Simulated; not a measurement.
All numbers below come from an electronic-structure code, DFT PBE, scalar-relativistic, plane waves, PAW. Settings: cutoff 420 eV, Γ-centred meshes spaced at most about 0.3 Å⁻¹, and about 0.25 Å⁻¹ or finer for metals (2π included), Gaussian smearing. No spin polarisation.

These are static total energies at zero pressure.

Compare these two cells of Sr3Hf, each relaxed at this level.

A. Space group I4/mmm (No. 139), tetragonal, a = 5.482 Å, c = 10.755 Å. Sr on a site of symmetry 4/mmm has 8 Sr at 3.84 Å and 4 Hf at 3.88 Å; Sr on a site of symmetry -4m2 is surrounded by 4 Hf at 3.84 Å and 8 Sr at 3.84–3.88 Å; Hf is surrounded by 12 Sr at 3.84–3.88 Å.

B. Space group Pm-3m (No. 221), cubic, a = 5.458 Å. Sr is surrounded by 4 Hf at 3.86 Å and 8 Sr at 3.86 Å; Hf is surrounded by 12 Sr at 3.86 Å.

Problem. Which placement of the atoms is lower in energy, and by how much?

Solution. A is lower, by 13 meV/atom. The two share one framework of sites and differ in which element sits where. A has the TiAl3 (D0_22) type, space group I4/mmm (No. 139), 40.4 Å³/atom and no gap on its mesh; B has the Cu3Au (L1_2) type, space group Pm-3m (No. 221), 40.6 Å³/atom and no gap. Counting all near atoms (those within 1.25 times the shortest distance at each site), A and B both have Sr 12, Hf 12. Even the lower one lies +0.64 eV/atom against the reference forms of the elements (uncorrected), so neither is stable at this level. Both come from invented guesses. The lowest form computed isn't among them: it has the Ni3Sn (D0_19) type, space group P6_3/mmc (No. 194), 41.0 Å³/atom and lies 28 meV/atom below the best shown.

For metals, differences of a few meV/atom aren't resolved. These runs have no spin–orbit coupling, which can matter for Hf. Cells relaxed within their symmetry can be saddle points.
